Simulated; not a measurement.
Set up this calculation, as the native input.

| Property | Result |
| --- | --- |
| Task | single point |
| Functional | PBE |
| Potentials or basis | all-electron PAW datasets made for the crystal |
| Cutoff | 400 eV (chosen from the basis error) |
| k mesh | 4 × 4 × 4 |
| Occupations | fermi-dirac, width 0.05 eV |
| Spin | no spin polarisation |

The system is TaTe.

```
Ta Te
1.0
     3.61695    0.00000    0.00000
     0.00000    3.61695    0.00000
     0.00000    0.00000    3.61695
Ta Te
1 1
Direct
  0.00000 0.00000 0.00000
  0.50000 0.50000 0.50000
```

The cell was built by a generator and needn't be a form met in nature.

The input as run:

input.yaml

```yaml
crystal:
  lattice:
    - [3.61694559, 0.0, 0.0]
    - [0.0, 3.61694559, 0.0]
    - [0.0, 0.0, 3.61694559]
  atoms:
    - { symbol: Ta, position: [0.0, 0.0, 0.0] }
    - { symbol: Te, position: [0.5, 0.5, 0.5] }
kpoints:
  mp_grid: { grid: [4, 4, 4] }
scf:
  occupations: { method: fermi_dirac, width: 0.05 }
hamiltonian:
  xc: pbe
  pseudopotentials: { kind: all_electron, datasets: crystal }
output:
  forces: true
  stress: true
  eigenvalues: true
  elf: true
  volumetric_format: npy
```

Potentials or basis: all-electron PAW datasets made for the crystal.

Launch:

```console
$ dft run input.yaml --threads 1 --pin off --max-ram 3072MiB --backend cpu --events-out ev --progress --plain --runs-dir out
```

Results of the run:

| Property | Result |
| --- | --- |
| Pressure | -16.6 GPa |
| Band gap on the k mesh | none (metal or under the smearing width) |

Caveat: the k mesh is coarse (spacing up to 0.43 Å⁻¹), so the values aren't converged; the k mesh is thin for a metal, which can move the energy by tens of meV per atom.

Run time: 14 s on 1 thread of AMD EPYC 7571, with other jobs on the host, peak memory 0.53 GiB.
